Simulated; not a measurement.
Computed with an electronic-structure code, DFT PBE, scalar-relativistic, plane waves, PAW. All cells share a 420 eV cutoff and Γ-centred k meshes spaced about 0.3 Å⁻¹ or finer (0.25 for metals, 2π included). No spin polarisation.

Relaxed forms of ZnGe2N2:

Cell 1.

Space group R-3m:H (No. 166). a = 3.046 Å, b = 3.046 Å, c = 28.541 Å, α = 90.00°, β = 90.00°, γ = 120.00°
| atom | site | symmetry | x | y | z |
| --- | --- | --- | --- | --- | --- |
| Zn | 3a | -3m | 0.0000 | 0.0000 | 0.0000 |
| Ge | 6c | 3m | 0.3333 | 0.6667 | 0.9109 |
| N | 6c | 3m | 0.6667 | 0.3333 | 0.7161 |

Cell 2.

Space group Cmc2_1 (No. 36). a = 12.753 Å, b = 5.991 Å, c = 5.248 Å, α = 90.00°, β = 90.00°, γ = 90.00°
| atom | site | symmetry | x | y | z |
| --- | --- | --- | --- | --- | --- |
| Zn | 4a | m.. | 0.0000 | 0.8611 | 0.7931 |
| Ge | 8b | 1 | 0.6933 | 0.3557 | 0.8106 |
| N | 8b | 1 | 0.7426 | 0.3850 | 0.1449 |

Q: How do gap and energy differ between these forms?

A: Gaps on the mesh: 1.09 eV for cell 1, none for cell 2. Lowest in energy is cell 2; cell 1 lies 130 meV/atom higher. The widest gap doesn't belong to the lowest form. Counting N atoms around Ge and Zn (those within 1.25 times the shortest such distance or 1.15 times the sum of covalent radii; the shortest distance is added where it is long for a bond): cell 1 (R-3m, 15.3 Å³/atom) has Zn 6, Ge 3; cell 2 (Cmc2_1, 20.0 Å³/atom) has Zn 6 from 3.5 Å, Ge 3.

Gaps are read on each cell's k mesh and can be smaller between its points; Kohn–Sham gaps at this level usually fall short of measured ones, and a small gap can close altogether. Even the lowest cell shown lies +0.20 eV/atom against the elements' standard structures at this level. Weakly bound directions are ill-defined at this level, which has no dispersion term (R-3m), and this can change margins and order among such cells. With atoms moved at random, cell 2 came back. Cell 1 had no clear such test and can be a saddle point. Some candidate types were left out of the draw beforehand, so a known form may be missing.

Wall time of the runs, where recorded: PBE cell relaxation (2 runs, 5 to 10 atoms), 4.3 to 10 min each on one thread; PBE phonon run, 10 min on 3 threads. They ran on Intel Xeon at 2.7 GHz. Launch command of the longest: `dft run input.yaml --threads 3 --pin off --max-ram 7680MiB --backend cpu --events-out ev --progress --plain --runs-dir out`. The times give a sense of scale, and aren't a controlled comparison. The hosts were shared with other jobs. The program was a development build.
